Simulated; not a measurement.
The calculation used DFT PBE, scalar-relativistic, plane waves, PAW. All cells share a 420 eV cutoff and Γ-centred k meshes spaced about 0.3 Å⁻¹ or finer (0.25 for metals, 2π included). No spin polarisation.

These are static total energies at zero pressure.

Two forms of Ta₂Al₅ were relaxed alike.

A.

Space group C2/m (No. 12). a = 9.503 Å, b = 3.837 Å, c = 6.282 Å, α = 90.00°, β = 96.37°, γ = 90.00°
```
atom  site  symmetry       x       y       z
  Ta    4i         m  0.9347  0.5000  0.2812
  Al    4i         m  0.8544  0.0000  0.5752
  Al    4i         m  0.7184  0.0000  0.1447
  Al    2a       2/m  0.0000  0.0000  0.0000
```

B.

Space group Cmmm (No. 65). a = 7.189 Å, b = 11.803 Å, c = 2.860 Å, α = 90.00°, β = 90.00°, γ = 90.00°
```json
{"atom": "Ta", "site": "4j", "symmetry": "m2m", "x": "0.5000", "y": "0.7888", "z": "0.5000"}
{"atom": "Al", "site": "8p", "symmetry": "..m", "x": "0.1859", "y": "0.8825", "z": "0.0000"}
{"atom": "Al", "site": "2b", "symmetry": "mmm", "x": "0.5000", "y": "0.0000", "z": "0.0000"}
```

Question: Which would you expect to be lower, and how large is the difference?

Answer: A is lower, by 80 meV/atom. A has Ta and Al ordered on fcc sites, space group C2/m (No. 12), 16.3 Å³/atom and no gap on its mesh; B has space group Cmmm (No. 65), 17.3 Å³/atom and no gap. Counting all near atoms (those within 1.25 times the shortest distance at each site; a plus sign parts nearer from farther groups; a slash parts the counts of unlike sites), A has Ta 12, Al 12 and B has Ta 12, Al 10/9+1. The denser one is the lower, and pressure would at first widen the difference. Both come from trial cells of a structure search.

Spin–orbit coupling, which can matter for Ta, is left out. With atoms moved at random, B (by 33 meV/atom) fell into a lower structure and A came back.

Wall-clock times, where recorded: PBE cell relaxation (2 runs, 7 atoms), 96 s to 2.4 min each on one thread; PBE phonon run, 13 min on 3 threads. They ran on Intel Xeon Platinum 8259CL (Skylake/Cascade Lake). Launch command of the longest: `dft run input.yaml --threads 3 --pin off --max-ram 7680MiB --backend cpu --events-out ev --progress --plain --runs-dir out`. This isn't a like-for-like benchmark. The hosts were shared, so the times are rough. The program was a development build.
